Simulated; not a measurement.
Put Na₂Nb₂O in P4/mmm (No. 123): Na on 1a and 1d; Nb on 2h; O on 1c.

These are results of DFT PBE, scalar-relativistic, plane waves, PAW, not measurements. Cutoff 420 eV, Γ-centred mesh, Gaussian smearing, no spin polarisation.

Energies over the elements count from the elements' standard structures at the same level (O₂ as a molecule), with no fitted energy shifts.

Task: Which cell and coordinates does it relax to?

Result:

Space group P4/mmm (No. 123). a = 2.999 Å, b = 2.999 Å, c = 10.645 Å, α = 90.00°, β = 90.00°, γ = 90.00°
```
atom  site  symmetry       x       y       z
  Na    1a     4/mmm  0.0000  0.0000  0.0000
  Na    1d     4/mmm  0.5000  0.5000  0.5000
  Nb    2h       4mm  0.5000  0.5000  0.8061
   O    1c     4/mmm  0.5000  0.5000  0.0000
```

Na on its first site is surrounded by 4 O at 2.12 Å, 8 Nb at 2.96 Å and 4 Na at 3.00 Å; Na on its second site has 4 Na at 3.00 Å and 2 Nb at 3.26 Å; Nb has 1 O at 2.06 Å, 4 Na at 2.96 Å, 4 Nb at 3.00 Å and 1 Na at 3.26 Å; O is surrounded by 2 Nb at 2.06 Å and 4 Na at 2.12 Å. Another local minimum with the same sites may exist.

Task: Where does its energy lie, and is it a metal?

Result: The energy over the elements is +0.05 eV/atom and the gap on the 12×12×4 mesh of the 5-atom cell is 0 eV (a metal). It can't be a ground state, since the elements alone are lower.

The last run used Gaussian smearing of 0.10 eV. The cell is a metal run without spin; a magnetic state may lie lower. A structure relaxed within its symmetry needn't be a true minimum. Another cell of Na2Nb2O relaxed alike, in P-3m1, lies 133 meV/atom lower, so this cell isn't the stable form at this level.

Wall time of the runs with 5 atoms in the input, where recorded: PBE single point (2 runs), 7.8 to 27 s each; PBE cell relaxation (3 runs), 1.7 to 2.5 min each. They ran on one thread of Intel Xeon at 2.5 GHz (Skylake/Cascade Lake). Launch command: `dft run input.yaml --threads 1 --pin off --max-ram 2560MiB --backend cpu --events-out ev --progress --plain --runs-dir out`. This isn't a like-for-like benchmark. The hosts were shared, and the program was a development build.
